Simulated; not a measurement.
LuBi (rocksalt structure)

Level of theory: DFT, PBE, scalar-relativistic, no spin polarisation; plane waves to 420 eV with PAW datasets, Γ-centred 10×10×10 mesh, 0.05 eV Gaussian smearing. The datasets are the program's generated set soft_2.

```
CELL_PARAMETERS angstrom
0.00000 3.11514 3.11514
3.11514 0.00000 3.11514
3.11514 3.11514 0.00000
ATOMIC_POSITIONS crystal
Lu 0.50000 0.50000 0.50000
Bi 0.00000 0.00000 0.00000
```

The cell was built from a prototype; rock salt is the usual structure of such lanthanide and actinide compounds.

The cell above was scaled in volume, its shape and atoms being fixed by the lattice's symmetry. Energies are counted from the cell above.

Cell and atoms are those of this level's equilibrium.

| V (Å³/atom) | ΔE (meV/atom) | P from the stress (GPa) |
| --- | --- | --- |
| 28.567 | 18.07 | 3.61 |
| 29.021 | 9.40 | 2.53 |
| 29.625 | 2.35 | 1.23 |
| 30.230 | 0.00 | 0.07 |
| 30.834 | 1.83 | -0.97 |
| 31.439 | 7.34 | -1.90 |
| 32.346 | 21.58 | -3.11 |
| 33.253 | 42.13 | -4.16 |

Task: Do the energies and the pressures agree? Compare −ΔE/ΔV between neighbouring points (1 meV/Å³ = 0.1602 GPa) with the mean of their pressures.

Result: 
```json
{"interval (Å³/atom)": "28.57 to 29.02", "−ΔE/ΔV (GPa)": "3.1", "mean P (GPa)": "3.1"}
{"interval (Å³/atom)": "29.02 to 29.63", "−ΔE/ΔV (GPa)": "1.9", "mean P (GPa)": "1.9"}
{"interval (Å³/atom)": "29.63 to 30.23", "−ΔE/ΔV (GPa)": "0.6", "mean P (GPa)": "0.6"}
{"interval (Å³/atom)": "30.23 to 30.83", "−ΔE/ΔV (GPa)": "-0.5", "mean P (GPa)": "-0.5"}
{"interval (Å³/atom)": "30.83 to 31.44", "−ΔE/ΔV (GPa)": "-1.5", "mean P (GPa)": "-1.4"}
{"interval (Å³/atom)": "31.44 to 32.35", "−ΔE/ΔV (GPa)": "-2.5", "mean P (GPa)": "-2.5"}
{"interval (Å³/atom)": "32.35 to 33.25", "−ΔE/ΔV (GPa)": "-3.6", "mean P (GPa)": "-3.6"}
```
They differ by 0.03 GPa at most.

Task: What do the two routes give for V0, B0 and B0′?

Result: A third-order Birch–Murnaghan fit of the energies: V0 = 30.26 Å³/atom, B0 = 55 GPa, B0′ = 4.9. A polynomial of P in ln V, with B = −dP/d ln V at P = 0: V0 = 30.27 Å³/atom, B0 = 54 GPa, B0′ = 4.7.

B0·V0 = 54.7 GPa × 30.26 Å³ = 10.34 eV/atom sets the scale: near the minimum ΔE ≈ ½ B0 V0 x², with x = V/V0 − 1, and a pressure of 0.5 GPa squeezes the volume by about 1 %. At the ends of the curve: x = −5.6 % predicts 16.1 meV/atom and the run gives 18.1; x = +9.9 % predicts 50.6 meV/atom and the run gives 42.1. The curve is steeper than the parabola on the compressed side and flatter on the expanded side: the bulk modulus rises with pressure.

Spin–orbit coupling, which matters for such heavy elements, is left out. The run is a metal.

Time and hardware: 8 of the runs behind this (PBE single point; inputs of 2 atoms) took 1.9 to 13 s of wall time each (median 2.1 s), on 2 threads of Arm Neoverse V2. Launch command: `dft run input.yaml --threads 2 --pin off --max-ram 2662MiB --backend cpu --events-out ev --progress --plain --runs-dir out`. The hosts were shared, and the program was a development build.
